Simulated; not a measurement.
Computed with an electronic-structure code, DFT PBE, scalar-relativistic, plane waves, PAW. All cells share a 420 eV cutoff and Γ-centred k meshes spaced about 0.3 Å⁻¹ or finer (0.25 for metals, 2π included). No spin polarisation.

A search over trial structures of Ca3Y2 gave this relaxed cell.

```cif
data_structure
_symmetry_space_group_name_H-M 'P 1'
_symmetry_Int_Tables_number 1
_cell_length_a 3.7407
_cell_length_b 3.7407
_cell_length_c 26.9616
_cell_angle_alpha 90.000
_cell_angle_beta 90.000
_cell_angle_gamma 90.000
_cell_volume 377.28
loop_
_atom_site_label
_atom_site_type_symbol
_atom_site_fract_x
_atom_site_fract_y
_atom_site_fract_z
_atom_site_occupancy
Ca1 Ca 0.50000 0.00000 0.05494 1
Ca2 Ca 0.50000 0.00000 0.25026 1
Ca3 Ca 0.50000 0.00000 0.64059 1
Ca4 Ca 0.00000 0.50000 0.74974 1
Ca5 Ca 0.00000 0.50000 0.94506 1
Ca6 Ca 0.00000 0.50000 0.35941 1
Y1 Y 0.50000 0.00000 0.45809 1
Y2 Y 0.50000 0.00000 0.84748 1
Y3 Y 0.00000 0.50000 0.54191 1
Y4 Y 0.00000 0.50000 0.15252 1
```

Question: Is this structure dynamically stable?

Answer: As far as tested, yes. The phonons on a 2×2×1 q mesh of the computed 10-atom cell show no imaginary mode. (Phonon run: 8×8×2 k mesh, Gaussian smearing of 0.10 eV.) After random moves of the atoms it relaxes back. The optical modes at Γ run from 21 to 163 cm⁻¹, and the highest mode on the mesh lies at 179 cm⁻¹. Ca on its first site is surrounded by 4 Y at 3.73 Å, 4 Ca at 3.74 Å and 4 Ca at 3.97 Å; around Ca on its second site lie 4 Y at 3.73 Å and 8 Ca at 3.74–3.96 Å; Ca on its third site is surrounded by 8 Ca at 3.74–3.96 Å and 4 Y at 3.75 Å; Y on its first site has 4 Y at 3.48 Å, 4 Y at 3.74 Å and 4 Ca at 3.75 Å; 1 more site not described.

Phonons of metals hang on the k mesh and the smearing.

Wall-clock times, where recorded: PBE cell relaxation (10 atoms), 3.8 min on one thread; PBE phonon run, 26 min on 3 threads. They ran on Intel Xeon Platinum 8488C (Sapphire Rapids). Launch command of the longer: `dft run input.yaml --threads 3 --pin off --max-ram 7680MiB --backend cpu --events-out ev --progress --plain --runs-dir out`. Each time covers all that its run computed. The hosts were shared, and the program was a development build.
